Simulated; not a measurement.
All numbers below come from an electronic-structure code, DFT PBE, scalar-relativistic, plane waves, PAW. All cells share a 420 eV cutoff and Γ-centred k meshes spaced at most about 0.3 Å⁻¹ (about 0.25 or finer for metals, 2π included). No spin polarisation.

These are static total energies at zero pressure.

Question: Order these relaxed structures of ScAl₃ by energy, lowest first, with the energy over the lowest of them.
A.

Space group Fm-3m (No. 225). a = 6.603 Å, b = 6.603 Å, c = 6.603 Å, α = 90.00°, β = 90.00°, γ = 90.00°
| atom | site | symmetry | x | y | z |
| --- | --- | --- | --- | --- | --- |
| Sc | 4a | m-3m | 0.0000 | 0.0000 | 0.0000 |
| Al | 8c | -43m | 0.2500 | 0.7500 | 0.7500 |
| Al | 4b | m-3m | 0.5000 | 0.0000 | 0.0000 |

B.

Space group Pm-3n (No. 223). a = 5.306 Å, b = 5.306 Å, c = 5.306 Å, α = 90.00°, β = 90.00°, γ = 90.00°
```json
{"atom": "Sc", "site": "2a", "symmetry": "m-3.", "x": "0.5000", "y": "0.5000", "z": "0.5000"}
{"atom": "Al", "site": "6c", "symmetry": "-4m.2", "x": "0.5000", "y": "0.2500", "z": "0.0000"}
```

C.

Space group Pm-3m (No. 221). a = 4.106 Å, b = 4.106 Å, c = 4.106 Å, α = 90.00°, β = 90.00°, γ = 90.00°
| atom | site | symmetry | x | y | z |
| --- | --- | --- | --- | --- | --- |
| Sc | 1a | m-3m | 0.0000 | 0.0000 | 0.0000 |
| Al | 3c | 4/mm.m | 0.0000 | 0.5000 | 0.5000 |

Answer: C (0 meV/atom), B (302 meV/atom), A (358 meV/atom). Forms: C Cu3Au (L1_2) type, Pm-3m; B A15 type, Pm-3n; A BiF3 (D0_3) type, Fm-3m. Counting all near atoms (those within 1.25 times the shortest distance at each site; a plus sign parts nearer from farther groups): C has Sc 12, Al 12; B has Sc 12, Al 2+12; A has Sc 8+6, Al 8+6. Origin: A and B, invented; C, reached from a Materials Project cell, among other starts. Shaken at random and relaxed again, C came back.

Cells without such a test can be saddle points. Some candidate types were left out of the draw beforehand, so a known form may be missing.
